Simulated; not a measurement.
# A series in volume per atom on Sn

All results are calculated (development build). Equation of state of a cubic crystal from periodic Kohn-Sham density functional theory without spin; pressure of the converged LAPW basis.

Cell of the first row (space group Fd-3m, No. 227):
```
cell vectors (Å)
   0.0000     3.2363     3.2363
   3.2363     0.0000     3.2363
   3.2363     3.2363     0.0000
atoms (fractions of the cell vectors)
Sn  0.00000  0.00000  0.00000
Sn  0.25000  0.25000  0.25000
```

Settings of every row: formula Sn; structure type diamond; functional r2SCAN; spin treatment none; k mesh 9x9x9; occupation method fermi-dirac; occupation width 0.1 eV; datasets all-electron LAPW; dirac inner shells no; nucleus point.

| row | volume per atom (Å³) | energy above lowest point (meV/atom) | pressure (GPa) |
| --- | --- | --- | --- |
| 1 | 33.895 | 8.88 | 2.095 |
| 2 | 35 | 0 | 0.53 |
| 3 | 36.105 | 0.97 | -0.772 |
| 4 | 37.211 | 10.15 | -1.854 |
| 5 | 38.316 | ? | ? |

Question: what energy above lowest point and pressure should row 5 give?

Worked fit of energy above lowest point. Take u = (V_r/V)^(2/3) − 1 with V_r = 35.552 Å³ an atom, which is twice the finite (Eulerian) strain; such expansions in the strain, on which the Birch-Murnaghan equation of state is built, carry the rest volume and the bulk modulus. The shown rows have u = 0.03233, 0.01049, -0.01024, -0.02995. Least squares give energy above lowest point = −0.64 − 45.82 × u + 10514.1 × u² meV/atom; a straight line predicts inner rows, each left out in turn, worse (root mean square 6.5 against 0.083 meV/atom). The rows lie off it by 0.01, -0.04, 0.04, -0.01. The withheld row has u = -0.04869, so the fit gives −0.64 − 45.82 × (-0.04869) + 10514.1 × (-0.04869)² = 26.52 meV/atom.

The calculation gave 26.14 meV/atom. The fit lies 0.38 meV/atom (1.5 % of the value, 1.5 % of the column's range) above it; its largest miss of a shown row is 0.04 meV/atom. This row lies beyond the range of the fit.

Worked fit of pressure. Take u = (V_r/V)^(2/3) − 1 with V_r = 35.552 Å³ an atom, which is twice the finite (Eulerian) strain; such expansions in the strain, on which the Birch-Murnaghan equation of state is built, carry the rest volume and the bulk modulus. The shown rows have u = 0.03233, 0.01049, -0.01024, -0.02995. Least squares give pressure = −0.1506 + 62.909 × u + 202.14 × u² GPa; a straight line predicts inner rows, each left out in turn, worse (root mean square 0.12 against 0.0035 GPa). The rows lie off it by 0.000, -0.002, 0.002, -0.001. The pressure vanishes at u = 0.0024, or V = 35.43 Å³ an atom, and there the bulk modulus at fixed shape and fractions is B = −V dP/dV = (2/3)(1 + u) dP/du = 42.7 GPa. The withheld row has u = -0.04869, so the fit gives −0.1506 + 62.909 × (-0.04869) + 202.14 × (-0.04869)² = -2.734 GPa.

The calculation gave -2.751 GPa. The fit lies 0.017 GPa (0.35 % of the column's range) above it; its largest miss of a shown row is 0.002 GPa. This row lies beyond the range of the fit.
